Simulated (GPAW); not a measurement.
**free-standing triangular Ti monolayer, spacing 2.603 A: a list in the functional**

Aim: see how far moments and order energies of free-standing triangular Ti monolayer, spacing 2.603 A move with the functional, and what each set costs.

Main program and level: GPAW 26.7.0; several functionals; plane waves with GPAW's PAW setups, scalar-relativistic.

## (1) The starting structure

The cell holds 1 atom: 1 Ti. Cell: a = 2.603 Å, b = 2.603 Å, c = 14.000 Å, α = 90.0°, β = 90.0°, γ = 120.0°. model lattice. Vacuum lies along c.

As a file:

```
Ti
1.0
     2.60300    0.00000    0.00000
    -1.30150    2.25426    0.00000
     0.00000    0.00000   14.00000
Ti
1
Direct
  0.00000 0.00000 0.50000
```

## (2) Set 1 (LDA), start ferro +

Each set takes another functional on the same cell and mesh.

File order1.py:

```python
import json
import numpy as np
from ase import Atoms
from ase.parallel import paropen, parprint
from gpaw import GPAW

atoms = Atoms(['Ti'],
    cell=[[2.603, 0.0, 0.0],
         [-1.3015, 2.254264, 0.0],
         [0.0, 0.0, 14.0]],
    scaled_positions=[[0.0, 0.0, 0.5]],
    pbc=True,
    magmoms=[1.0])
atoms.calc = GPAW(mode={'name': 'pw', 'ecut': 550},
    xc='LDA',
    kpts={'size': (12, 12, 1), 'gamma': True},
    occupations={'name': 'fermi-dirac', 'width': 0.1},
    convergence={'density': 1e-05, 'energy': 1e-05},
    maxiter=200,
    symmetry={'tolerance': 1e-4},
    txt='order1.txt')
e = atoms.get_potential_energy(force_consistent=True)
res = {'free_energy': e, 'energy_sigma0': atoms.get_potential_energy(), 'fermi_energy': atoms.calc.get_fermi_level()}
res['moments'] = atoms.get_magnetic_moments().tolist()
res['total'] = atoms.get_magnetic_moment()
parprint('site moments (muB):', np.round(res['moments'], 3))
parprint(f"total moment: {res['total']:.3f} muB")
parprint(f'free energy: {e:.6f} eV')
atoms.calc.write('order1.gpw')
with paropen('results.json', 'w') as f:
    json.dump(res, f)
```

Command:

```
> OMP_NUM_THREADS=1 python3 order1.py > order1.log
```

Numbers of over 12 decimals in the logs are rounded to 6 here.

What it wrote:

```text
site moments (muB): [-0.]
total moment: -0.000 muB
free energy: -5.499345 eV

--- order1.txt ---
Input parameters:
  mode=PW(ecut=550),
  convergence={'density': 1e-05, 'energy': 1e-05},
  kpts=MonkhorstPack(size=(12, 12, 1), gamma=True),
  maxiter=200,
  occupations=Occupations(name='fermi-dirac', width=0.1),
  symmetry=Symmetry(tolerance=0.0001),
  xc=XC(name='LDA')

Diagonalizing LCAO Hamiltonian
Converting LCAO to pw mode

       Ti

Atoms  # Å, Bohr magnetons
|   | symbol |        x |        y |        z |    initial magnetic moments |
|---|--------|----------|----------|----------|-----------------------------|
| 0 |     Ti | 0.000000 | 0.000000 | 7.000000 | ( 0.0000,  0.0000,  1.0000) |

Unit cell  # Å
| periodic |         x |        y |         z |   lengths |     angles |
|----------|-----------|----------|-----------|-----------|------------|
|      yes |  2.603000 | 0.000000 |  0.000000 |  2.603000 |  90.000000 |
|      yes | -1.301500 | 2.254264 |  0.000000 |  2.603000 |  90.000000 |
|      yes |  0.000000 | 0.000000 | 14.000000 | 14.000000 | 120.000001 |

Number of symmetries: 24

BZ-sampling:
  Number of BZ points: 144
  Number of IBZ points: 19

  Monkhorst-Pack size: [12, 12, 1]
  Monkhorst-Pack shift: [0.041667, 0.041667, 0.0]

Plane wave coefficients: 2435
Cutoff: 550.0 eV

Spin-components: 2 (collinear spins)
Bands:           12
Projectors:      6
Spin-degeneracy: 1
Datatype:        complex128

Parallelization:
  kpt:    1
  domain: 1
  band:   1

Density:
  Valence electrons: 12.0
  Components: 2
  Grid points: [15 15 80]
  Charge: 0.0  # |e|

Potential:
  Grid points: [15 15 80]

[... setups left out ...]
Reference energy: -23173.949059  # eV

eigensolver:
  PPCG
  Converge bands: occupied
  niter=2

density mixing:
  MSR1-Mixer
  Pratt-step length: 0.05
  Maximum mixing coefficient: 0.75
  Old densities: 10
  SVD Regularization: 0.005
  Good broyden scale: 1.0
  Trust region scale: 1.0
  Backstep threshold: 4.0
  History deletion threshold: 6.0
  Fourier metric: weight=20.0, sigma=0.015

occupation numbers:
  Fermi-Dirac:
    width: 0.1000  # eV

poisson solver:
  ecut: 4400.0  # eV

xc functional:
  name: None

convergence criteria:
- Maximum integral of absolute [dens]ity change: 1e-05 electrons / valence electron
- Maximum [total energy] change in last 3 cyles: 1e-05 eV / valence electron
- Maximum integral of absolute [eigenst]ate change: 4e-08 eV^2 / valence electron
maximum number of iterations: 200

SCF iterations
|iter     |      energy | eigst |  dens |  magmom |
|---------|-------------|-------|-------|---------|
|iter:   1|       0s |   -6.042893 | +0.13 |       |  +1.0039|
|iter:   2|       1s |   -5.887853 | -2.01 | -0.87 |  +0.9902|
|iter:   3|       3s |   -5.411536 | -0.98 | -0.92 |  +0.8582|
|iter:   4|       4s |   -5.434382 | -2.44 | -1.40 |  +0.7285|
|iter:   5|       5s |   -5.447908 | -2.41 | -1.57 |  +0.5780|
|iter:   6|       6s |   -5.454006 | -2.91 | -1.71 |  +0.3814|
|iter:   7|       7s |   -5.456484 | -4.03 | -2.05 |  +0.2423|
|iter:   8|       9s |   -5.457215 | -4.42 | -2.34 |  +0.1749|
|iter:   9|      10s |   -5.458010 | -3.77 | -2.58 |  +0.0318|
|iter:  10|      12s |   -5.458113 | -4.74 | -3.03 |  +0.0025|
|iter:  11|      13s |   -5.458126c| -6.45 | -3.72 |  +0.0005|
|iter:  12|      15s |   -5.458124c| -7.47c| -4.36 |  -0.0001|
|iter:  13|      16s |   -5.458125c| -7.92c| -4.76 |  -0.0001|
|iter:  14|      16s |   -5.458125c| -8.27c| -5.47c|  -0.0000|

Converged in 14 steps
Energy contributions relative to reference atoms: (reference = -23173.949059)

Energy contributions:
  Kinetic:           3.449776
  Coulomb:          -1.041154
  Zero:             -0.109558
  External:          0.000000
  Xc:               -7.715970
  Entropy:          -0.082440
  Spinorbit:         0.000000
  ----------------------------
  Free energy:      -5.499345
  Extrapolated:     -5.458125

dipole moment: (-4.136854, -7.165241, 0.000000)  # |e|*Ang

Total magnetic moment: (0.000000, 0.000000, -0.000024)

Local magnetic moments
|        x |        y |         z |
|----------|----------|-----------|
| 0.000000 | 0.000000 | -0.000009 |  # Ti   0

Fermi level: -1.913
Eigenvalues  # (at kpt = [-0.000, -0.000, 0.000])
| band index |      eig [eV] | occ [0-1] |      eig [eV] | occ [0-1] |
|------------|---------------|-----------|---------------|-----------|
|          0 |       -57.803 |     1.000 |       -57.803 |     1.000 |
|          1 |       -34.379 |     1.000 |       -34.379 |     1.000 |
|          2 |       -33.602 |     1.000 |       -33.602 |     1.000 |
|          3 |       -33.602 |     1.000 |       -33.602 |     1.000 |
|          4 |        -6.048 |     1.000 |        -6.048 |     1.000 |
|          5 |        -2.392 |     0.992 |        -2.392 |     0.992 |
|          6 |        -1.727 |     0.135 |        -1.727 |     0.135 |
|          7 |        -0.652 |     0.000 |        -0.652 |     0.000 |
|          8 |        -0.652 |     0.000 |        -0.652 |     0.000 |
|          9 |         1.772 |     0.000 |         1.772 |     0.000 |
|         10 |         1.772 |     0.000 |         1.772 |     0.000 |
|         11 |         2.298 |     0.000 |         2.298 |     0.000 |

No gap
No difference between direct/indirect transitions
```

Elapsed: 22 s, on 1 MPI rank of Intel Xeon Platinum 8375C at 2.90GHz (Ice Lake), shared host; peak memory 0.18 GiB.

This step gave:

* final state: non-magnetic

After 14 cycles the seed has died away: no moment is left.

## (3) Set 1 (LDA), start antiferro q=(0,1/2,0) +-

The second start gives the energy difference between the two end states, the quantity that is followed from set to set. Its q is in fractions of the reciprocal vectors of the first run's cell.

order2.py is the script of step 2 with these lines changed:

```diff
@@ -6,12 +6,13 @@
 
-atoms = Atoms(['Ti'],
+atoms = Atoms(['Ti', 'Ti'],
     cell=[[2.603, 0.0, 0.0],
-         [-1.3015, 2.254264, 0.0],
+         [-2.603, 4.508528, 0.0],
          [0.0, 0.0, 14.0]],
-    scaled_positions=[[0.0, 0.0, 0.5]],
+    scaled_positions=[[0.0, 0.0, 0.5],
+         [0.0, 0.5, 0.5]],
     pbc=True,
-    magmoms=[1.0])
+    magmoms=[1.0, -1.0])
 atoms.calc = GPAW(mode={'name': 'pw', 'ecut': 550},
     xc='LDA',
-    kpts={'size': (12, 12, 1), 'gamma': True},
+    kpts={'size': (12, 6, 1), 'gamma': True},
     occupations={'name': 'fermi-dirac', 'width': 0.1},
@@ -20,3 +21,3 @@
     symmetry={'tolerance': 1e-4},
-    txt='order1.txt')
+    txt='order2.txt')
 e = atoms.get_potential_energy(force_consistent=True)
@@ -28,3 +29,3 @@
 parprint(f'free energy: {e:.6f} eV')
-atoms.calc.write('order1.gpw')
+atoms.calc.write('order2.gpw')
 with paropen('results.json', 'w') as f:
```

Command:

```
> OMP_NUM_THREADS=1 python3 order2.py > order2.log
```

What it wrote:

```text
site moments (muB): [ 0. -0.]
total moment: -0.000 muB
free energy: -10.998749 eV

--- order2.txt ---
Input parameters:
  mode=PW(ecut=550),
  convergence={'density': 1e-05, 'energy': 1e-05},
  kpts=MonkhorstPack(size=(12, 6, 1), gamma=True),
  maxiter=200,
  occupations=Occupations(name='fermi-dirac', width=0.1),
  symmetry=Symmetry(tolerance=0.0001),
  xc=XC(name='LDA')

Diagonalizing LCAO Hamiltonian
Converting LCAO to pw mode

         Ti
          Ti

Atoms  # Å, Bohr magnetons
|   | symbol |         x |        y |        z |    initial magnetic moments |
|---|--------|-----------|----------|----------|-----------------------------|
| 0 |     Ti |  0.000000 | 0.000000 | 7.000000 | ( 0.0000,  0.0000,  1.0000) |
| 1 |     Ti | -1.301500 | 2.254264 | 7.000000 | ( 0.0000,  0.0000, -1.0000) |

Number of symmetries: 4

BZ-sampling:
  Number of BZ points: 72
  Number of IBZ points: 38

  Monkhorst-Pack size: [12, 6, 1]
  Monkhorst-Pack shift: [0.041667, 0.083333, 0.0]

Plane wave coefficients: 4857
Cutoff: 550.0 eV

Spin-components: 2 (collinear spins)
Bands:           19
Projectors:      12
Spin-degeneracy: 1
Datatype:        complex128

Parallelization:
  kpt:    1
  domain: 1
  band:   1

Density:
  Valence electrons: 24.0
  Components: 2
  Grid points: [15 30 80]
  Charge: 0.0  # |e|

Potential:
  Grid points: [15 30 80]

[... setups left out ...]
Reference energy: -46347.898119  # eV

convergence criteria:
- Maximum integral of absolute [dens]ity change: 1e-05 electrons / valence electron
- Maximum [total energy] change in last 3 cyles: 1e-05 eV / valence electron
[...]
|iter:  11|      82s |  -10.916309c| -5.96 | -4.53 |  -0.0000|
|iter:  12|      89s |  -10.916309c| -6.49 | -4.93 |  +0.0000|
|iter:  13|      95s |  -10.916309c| -7.03 | -4.75 |  -0.0000|
|iter:  14|      99s |  -10.916309c| -7.42c| -5.12c|  -0.0000|

Converged in 14 steps
Energy contributions relative to reference atoms: (reference = -46347.898119)

Energy contributions:
  Kinetic:           6.899618
  Coulomb:          -2.082320
  Zero:             -0.219165
  External:          0.000000
  Xc:              -15.432001
  Entropy:          -0.164881
  Spinorbit:         0.000000
  ----------------------------
  Free energy:     -10.998749
  Extrapolated:    -10.916309

dipole moment: (-8.273706, -14.330479, 0.000001)  # |e|*Ang

Total magnetic moment: (0.000000, 0.000000, -0.000000)

Local magnetic moments
|        x |        y |         z |
|----------|----------|-----------|
| 0.000000 | 0.000000 |  0.000017 |  # Ti   0
| 0.000000 | 0.000000 | -0.000017 |  # Ti   1

Fermi level: -1.913
Eigenvalues  # (at kpt = [-0.000, 0.000, 0.000])
| band index |      eig [eV] | occ [0-1] |      eig [eV] | occ [0-1] |
|------------|---------------|-----------|---------------|-----------|
|          0 |       -57.802 |     1.000 |       -57.802 |     1.000 |
|        ... |               |           |               |           |
|          4 |       -34.144 |     1.000 |       -34.144 |     1.000 |
|          5 |       -33.913 |     1.000 |       -33.913 |     1.000 |
|          6 |       -33.602 |     1.000 |       -33.602 |     1.000 |
|          7 |       -33.602 |     1.000 |       -33.602 |     1.000 |
[...]
|         15 |         0.298 |     0.000 |         0.298 |     0.000 |
|         16 |         0.991 |     0.000 |         0.991 |     0.000 |
|         17 |         1.772 |     0.000 |         1.772 |     0.000 |
|         18 |         1.772 |     0.000 |         1.772 |     0.000 |

No gap
No difference between direct/indirect transitions
```

Wall time 1.9 min (1 MPI rank); peak memory 0.35 GiB.

This step gave:

```
final state : non-magnetic
```

This start lies -0.0 meV a seeded atom from the first; its moments have collapsed.

## (4) Set 2 (revPBE), start ferro +

order1.py is the script of step 2 with these lines changed:

```diff
@@ -14,3 +14,3 @@
 atoms.calc = GPAW(mode={'name': 'pw', 'ecut': 550},
-    xc='LDA',
+    xc='revPBE',
     kpts={'size': (12, 12, 1), 'gamma': True},
```

Command:

```
> OMP_NUM_THREADS=1 python3 order1.py > order1.log
```

What it wrote:

```text
site moments (muB): [0.07]
total moment: 0.223 muB
free energy: -4.505358 eV

--- order1.txt ---
Input parameters:
  mode=PW(ecut=550),
  convergence={'density': 1e-05, 'energy': 1e-05},
  kpts=MonkhorstPack(size=(12, 12, 1), gamma=True),
  maxiter=200,
  occupations=Occupations(name='fermi-dirac', width=0.1),
  symmetry=Symmetry(tolerance=0.0001),
  xc=XC(name='revPBE')

Diagonalizing LCAO Hamiltonian
[...]
|          3 |       -33.672 |     1.000 |       -33.606 |     1.000 |
|          4 |        -5.861 |     1.000 |        -5.694 |     1.000 |
[...]
|          8 |        -0.345 |     0.000 |        -0.274 |     0.000 |
|          9 |         2.004 |     0.000 |         2.089 |     0.000 |
|         10 |         2.004 |     0.000 |         2.089 |     0.000 |
|         11 |         2.274 |     0.000 |         2.392 |     0.000 |

No gap
No difference between direct/indirect transitions


[key lines of the parts left out:]
Free energy:      -4.505358
Converged in 17 steps
dipole moment: (-4.118623, -7.133665, 0.000000)  # |e|*Ang
Fermi level: -1.597
```

Wall time 19 s (1 MPI rank); peak memory 0.19 GiB.

Numbers from this step:

```
magnetization  : 0.2233 μB
final state    : weakly magnetic
largest moment : 0.07047 μB
```

After 17 cycles the largest moment is only 0.070 μB.

## (5) Set 2 (revPBE), start antiferro q=(0,1/2,0) +-

order2.py is the script of step 3 with these lines changed:

```diff
@@ -15,3 +15,3 @@
 atoms.calc = GPAW(mode={'name': 'pw', 'ecut': 550},
-    xc='LDA',
+    xc='revPBE',
     kpts={'size': (12, 6, 1), 'gamma': True},
```

Command:

```
> OMP_NUM_THREADS=1 python3 order2.py > order2.log
```

What it wrote:

```text
site moments (muB): [ 0. -0.]
total moment: -0.000 muB
free energy: -9.010157 eV

--- order2.txt ---
Input parameters:
  mode=PW(ecut=550),
  convergence={'density': 1e-05, 'energy': 1e-05},
  kpts=MonkhorstPack(size=(12, 6, 1), gamma=True),
  maxiter=200,
  occupations=Occupations(name='fermi-dirac', width=0.1),
  symmetry=Symmetry(tolerance=0.0001),
  xc=XC(name='revPBE')

Diagonalizing LCAO Hamiltonian
[...]
|          6 |       -33.614 |     1.000 |       -33.614 |     1.000 |
|          7 |       -33.614 |     1.000 |       -33.614 |     1.000 |
[...]
|         15 |         0.805 |     0.000 |         0.805 |     0.000 |
|         16 |         1.305 |     0.000 |         1.306 |     0.000 |
|         17 |         1.792 |     0.000 |         1.792 |     0.000 |
|         18 |         2.073 |     0.000 |         2.073 |     0.000 |

No gap
No difference between direct/indirect transitions


[key lines of the parts left out:]
Free energy:      -9.010157
Converged in 16 steps
dipole moment: (-8.237054, -14.266994, 0.000001)  # |e|*Ang
Fermi level: -1.573
```

Elapsed: 1.9 min, on 1 MPI rank; peak memory 0.37 GiB.

Read from the output:

| Property | Result |
| --- | --- |
| final state | non-magnetic |

This start lies +0.3 meV a seeded atom from the first, a change of +0.3 meV since set 1; its moments have collapsed.

## (6) Set 3 (PBE), start ferro +

order1.py is the script of step 4 with these lines changed:

```diff
@@ -14,3 +14,3 @@
 atoms.calc = GPAW(mode={'name': 'pw', 'ecut': 550},
-    xc='revPBE',
+    xc='PBE',
     kpts={'size': (12, 12, 1), 'gamma': True},
```

Command:

```
> OMP_NUM_THREADS=1 python3 order1.py > order1.log
```

What it wrote:

```text
site moments (muB): [0.]
total moment: 0.000 muB
free energy: -4.787573 eV

--- order1.txt ---
Input parameters:
  mode=PW(ecut=550),
  convergence={'density': 1e-05, 'energy': 1e-05},
  kpts=MonkhorstPack(size=(12, 12, 1), gamma=True),
  maxiter=200,
  occupations=Occupations(name='fermi-dirac', width=0.1),
  symmetry=Symmetry(tolerance=0.0001),
  xc=XC(name='PBE')

Diagonalizing LCAO Hamiltonian
[...]
|          3 |       -33.660 |     1.000 |       -33.660 |     1.000 |
|          4 |        -5.854 |     1.000 |        -5.854 |     1.000 |
[...]
|          8 |        -0.394 |     0.000 |        -0.394 |     0.000 |
|          9 |         1.979 |     0.000 |         1.979 |     0.000 |
|         10 |         1.979 |     0.000 |         1.979 |     0.000 |
|         11 |         2.352 |     0.000 |         2.352 |     0.000 |

No gap
No difference between direct/indirect transitions


[key lines of the parts left out:]
Free energy:      -4.787573
Converged in 21 steps
dipole moment: (-4.120337, -7.136632, 0.000000)  # |e|*Ang
Fermi level: -1.681
```

The job ended after 26 s (1 MPI rank; peak memory 0.19 GiB).

This step gave:

| Item | Value |
| --- | --- |
| final state | non-magnetic |

After 21 cycles the seed has died away: no moment is left.

## (7) Set 3 (PBE), start antiferro q=(0,1/2,0) +-

order2.py is the script of step 5 with these lines changed:

```diff
@@ -15,3 +15,3 @@
 atoms.calc = GPAW(mode={'name': 'pw', 'ecut': 550},
-    xc='revPBE',
+    xc='PBE',
     kpts={'size': (12, 6, 1), 'gamma': True},
```

Command:

```
> OMP_NUM_THREADS=1 python3 order2.py > order2.log
```

What it wrote:

```text
site moments (muB): [ 0. -0.]
total moment: 0.000 muB
free energy: -9.575128 eV

--- order2.txt ---
Input parameters:
  mode=PW(ecut=550),
  convergence={'density': 1e-05, 'energy': 1e-05},
  kpts=MonkhorstPack(size=(12, 6, 1), gamma=True),
  maxiter=200,
  occupations=Occupations(name='fermi-dirac', width=0.1),
  symmetry=Symmetry(tolerance=0.0001),
  xc=XC(name='PBE')

Diagonalizing LCAO Hamiltonian
[...]
|          6 |       -33.660 |     1.000 |       -33.660 |     1.000 |
|          7 |       -33.660 |     1.000 |       -33.660 |     1.000 |
[...]
|         15 |         0.645 |     0.000 |         0.645 |     0.000 |
|         16 |         1.211 |     0.000 |         1.211 |     0.000 |
|         17 |         1.715 |     0.000 |         1.715 |     0.000 |
|         18 |         1.979 |     0.000 |         1.979 |     0.000 |

No gap
No difference between direct/indirect transitions


[key lines of the parts left out:]
Free energy:      -9.575128
Converged in 16 steps
dipole moment: (-8.240672, -14.273262, 0.000001)  # |e|*Ang
Fermi level: -1.681
```

Wall time 2 min (1 MPI rank); peak memory 0.37 GiB.

Numbers from this step:

```
final state : non-magnetic
```

This start lies +0.0 meV a seeded atom from the first, a change of -0.3 meV since set 2; its moments have collapsed.

## (8) Set 4 (RPBE), start ferro +

order1.py is the script of step 6 with these lines changed:

```diff
@@ -14,3 +14,3 @@
 atoms.calc = GPAW(mode={'name': 'pw', 'ecut': 550},
-    xc='PBE',
+    xc='RPBE',
     kpts={'size': (12, 12, 1), 'gamma': True},
```

Command:

```
> OMP_NUM_THREADS=1 python3 order1.py > order1.log
```

What it wrote:

```text
site moments (muB): [0.068]
total moment: 0.220 muB
free energy: -4.441848 eV

--- order1.txt ---
Input parameters:
  mode=PW(ecut=550),
  convergence={'density': 1e-05, 'energy': 1e-05},
  kpts=MonkhorstPack(size=(12, 12, 1), gamma=True),
  maxiter=200,
  occupations=Occupations(name='fermi-dirac', width=0.1),
  symmetry=Symmetry(tolerance=0.0001),
  xc=XC(name='RPBE')

Diagonalizing LCAO Hamiltonian
[...]
|          3 |       -33.675 |     1.000 |       -33.611 |     1.000 |
|          4 |        -5.845 |     1.000 |        -5.677 |     1.000 |
[...]
|          8 |        -0.325 |     0.000 |        -0.256 |     0.000 |
|          9 |         2.020 |     0.000 |         2.102 |     0.000 |
|         10 |         2.020 |     0.000 |         2.102 |     0.000 |
|         11 |         2.241 |     0.000 |         2.369 |     0.000 |

No gap
No difference between direct/indirect transitions


[key lines of the parts left out:]
Free energy:      -4.441848
Converged in 17 steps
dipole moment: (-4.117574, -7.131848, 0.000000)  # |e|*Ang
Fermi level: -1.580
```

It took 24 s on 1 MPI rank; peak memory 0.19 GiB.

Numbers from this step:

```yaml
magnetization: 0.2199 μB
final_state: weakly magnetic
largest_moment: 0.06831 μB
```

After 17 cycles the largest moment is only 0.068 μB.

[end of part 1 of 2]

[Logs and program files are shortened in this print: banners, set-up blocks, solver, clock and traceback lines can be left out without a mark of their own.]

[Logs are printed without paths, hosts, clocks, repeated set-up lines and the standing remarks that a program may print on its own settings, such as how far it seeks lower states.]

[Hosts, paths, dates, database ids (printed as entryN), source tags and the programs' standing remarks are cut or masked in the printed files.]

[Where a cell is said to come from a database of computed structures, the database is the Materials Project.]
